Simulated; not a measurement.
The calculation used DFT PBE, scalar-relativistic, plane waves, PAW. Settings: cutoff 420 eV, Γ-centred meshes spaced at most about 0.3 Å⁻¹ (2π included), Gaussian smearing. No spin polarisation.

All energies are static (0 K, no zero-point motion).

Two forms of YPO4 were relaxed alike.

A.

```cif
data_structure
_symmetry_space_group_name_H-M 'Imma'
_symmetry_Int_Tables_number 74
_cell_length_a 5.3833
_cell_length_b 7.5771
_cell_length_c 7.2593
_cell_angle_alpha 90.000
_cell_angle_beta 90.000
_cell_angle_gamma 90.000
_cell_volume 296.11
loop_
_atom_site_label
_atom_site_type_symbol
_atom_site_symmetry_multiplicity
_atom_site_Wyckoff_symbol
_atom_site_fract_x
_atom_site_fract_y
_atom_site_fract_z
_atom_site_occupancy
Y1 Y 4 b 0.00000 0.00000 0.50000 1
P1 P 4 e 0.50000 0.75000 0.41650 1
O1 O 8 i 0.74389 0.25000 0.46466 1
O2 O 8 h 0.50000 0.07816 0.69769 1
```

B.

```cif
data_structure
_symmetry_space_group_name_H-M 'I4_1/amd:1'
_symmetry_Int_Tables_number 141
_cell_length_a 6.9772
_cell_length_b 6.9772
_cell_length_c 6.0541
_cell_angle_alpha 90.000
_cell_angle_beta 90.000
_cell_angle_gamma 90.000
_cell_volume 294.72
loop_
_atom_site_label
_atom_site_type_symbol
_atom_site_symmetry_multiplicity
_atom_site_Wyckoff_symbol
_atom_site_fract_x
_atom_site_fract_y
_atom_site_fract_z
_atom_site_occupancy
Y1 Y 4 a 0.00000 0.50000 0.25000 1
P1 P 4 b 0.50000 0.00000 0.25000 1
O1 O 16 h 0.67408 0.00000 0.08922 1
```

Task: Which form is favoured at zero pressure, and by what margin per atom?

Result: B is lower, by 101 meV/atom. A has space group Imma (No. 74), 12.3 Å³/atom and a gap of 4.80 eV on its mesh; B has the zircon type, space group I4_1/amd (No. 141), 12.3 Å³/atom and a gap of 5.89 eV. Counting O atoms around P and Y (those within 1.25 times the shortest such distance or 1.15 times the sum of covalent radii), A has Y 6, P 4 and B has Y 8, P 4. In A, Y is surrounded by 6 O at 2.27–2.36 Å; around P lie 4 O at 1.54–1.57 Å; O on its first site has 1 P at 1.57 Å and 2 Y at 2.36 Å; 1 more site not described. In B, Y is surrounded by 8 O at 2.34–2.39 Å and 2 P at 3.03 Å; around P lie 4 O at 1.56 Å and 2 Y at 3.03 Å; O is surrounded by 1 P at 1.56 Å and 2 Y at 2.34–2.39 Å. Origin: A, invented; B, reached from a cell as deposited in COD, among other starts.

Kohn–Sham gaps at this level usually fall short of measured ones. Cells relaxed within their symmetry can be saddle points.
